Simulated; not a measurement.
Theory: DFT PBE, scalar-relativistic, plane waves, PAW. Settings: cutoff 420 eV, Γ-centred meshes spaced at most about 0.3 Å⁻¹, and about 0.25 Å⁻¹ or finer for metals (2π included), Gaussian smearing. No spin polarisation.

All energies are static (0 K, no zero-point motion).

Question: Order these relaxed structures of HfPdSe4 by energy, lowest first, with the energy over the lowest of them.
A.

Space group I422 (No. 97). a = 6.180 Å, b = 6.180 Å, c = 6.326 Å, α = 90.00°, β = 90.00°, γ = 90.00°
```
atom  site  symmetry       x       y       z
  Hf    2b       422  0.0000  0.0000  0.5000
  Pd    2a       422  0.0000  0.0000  0.0000
  Se    8j       ..2  0.1693  0.6693  0.2500
```

B.

Space group P-3m1 (No. 164). a = 3.755 Å, b = 3.755 Å, c = 13.430 Å, α = 90.00°, β = 90.00°, γ = 120.00°
| atom | site | symmetry | x | y | z |
| --- | --- | --- | --- | --- | --- |
| Hf | 1a | -3m. | 0.0000 | 0.0000 | 0.0000 |
| Pd | 1b | -3m. | 0.0000 | 0.0000 | 0.5000 |
| Se | 2d | 3m. | 0.6667 | 0.3333 | 0.8821 |
| Se | 2d | 3m. | 0.6667 | 0.3333 | 0.4033 |

Answer: B (0 meV/atom), A (369 meV/atom). Counting Se atoms around Hf and Pd (those within 1.25 times the shortest such distance or 1.15 times the sum of covalent radii): B has Hf 6, Pd 6; A has Hf 8, Pd 8. Both come from invented guesses. Shaken at random and relaxed again, B came back.

No dispersion correction is applied, so the spacing and binding between layers, chains or molecules are poorly described (P-3m1), and this can change margins and order among such cells. These runs have no spin–orbit coupling, which can matter for Hf. Cells without such a test can be saddle points. Some structure types and database cells were kept out of the candidates from the start, so a known form may be missing.
